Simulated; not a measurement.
# Two states of KCrSe₂

```
Se Cr K
1.0
     7.76835    0.00000    0.00000
    -0.87838   -3.61532    0.00000
     0.00000    0.00000   19.38626
Se Cr K
2 1 1
Direct
  0.18643 0.68141 0.43845
  0.86940 0.99231 0.51684
  0.04494 0.58103 0.56155
  0.51935 0.30585 0.48262
```

Level: r2SCAN, with U_eff = 3.12 eV on Cr d (all-electron-ortho-atomic projectors), dipole correction along c; 500 eV; 3×5×1 (shifted by 0.5, 0.5, 0 steps) mesh; fermi-dirac occupations (width 0.1 eV); the program, fixed geometry.

State A: Se1 down, Se2 down, Cr3 up (collinear spin). State B: no moments (no spin polarisation).

Which state is lower, and how do they differ?

State A is lower by 896.4 meV an atom at zero smearing; in free energy at this smearing B lies +894.7 meV an atom from A.

```csv
state,free energy (meV/atom),largest moment in a small sphere (μB),net moment (μB/cell),gap on mesh (eV),pressure (GPa),largest force (eV/Å)
A,0.0,3.69,3.04,metal,0.0,1.41
B,894.7,0.00,0.00,metal,-0.5,2.89
```

Origin: a slab in vacuum, so it need not be a known compound. Caveats: the exchange-correlation potential is rough where the density is thin; the k mesh is coarse if the cell is a metal; stress is the mean over slab and vacuum; odd electron count without spin polarisation, so a magnetic state may lie lower; atoms or cell far from equilibrium.

Cost: of two timed runs behind this (inputs of 4 atoms), the shorter took 3.8 min of wall time and the longer 5.4 min, on one thread (processor not recorded). The program was a development build.
